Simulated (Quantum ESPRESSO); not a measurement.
Runs of Quantum ESPRESSO 7.5 on Ni2C. The cell holds a slab with vacuum, 6 atoms: a = 2.492 Å, b = 2.492 Å, c = 22.102 Å, α = 90.00°, β = 90.00°, γ = 120.00°. The cell was built by a generator and needn't be a form met in nature.

```tsv
level	gap on the mesh (eV)	moment (μB)	largest force (eV/Å)
vdW-DF-cx	none	2.87	0.51
rev-vdW-DF2	none	(a)	(c)
PBE+D3(BJ)	none	2.89	0.29
PBE	none	2.89	(b)
optB86b-vdW	none	2.83	0.40
```

Alike in all rows: task single point; potentials or basis SSSP 1.3 efficiency PBE; spin collinear, ferromagnetic start; cell as given; k mesh 10 × 10 × 1; cutoff (eV) 748; smearing cold 0.15 eV.

**Question.** Fill in the values left out.

**Answer.** (a) 2.81; (b) 0.31; (c) 0.38.

Caveats: the potentials were made for another functional, which shifts forces and pressure (some runs).

A gap of «none» marks a metal or a gap under the smearing width.

Timing: 5 timed runs behind this (inputs of 6 atoms) took 8.3 to 19 min of wall time each (median 9 min), on one thread of Intel Xeon 6975P-C (Granite Rapids) or Intel Xeon Platinum 8259CL (Skylake/Cascade Lake). The hosts were shared, so the times are rough.
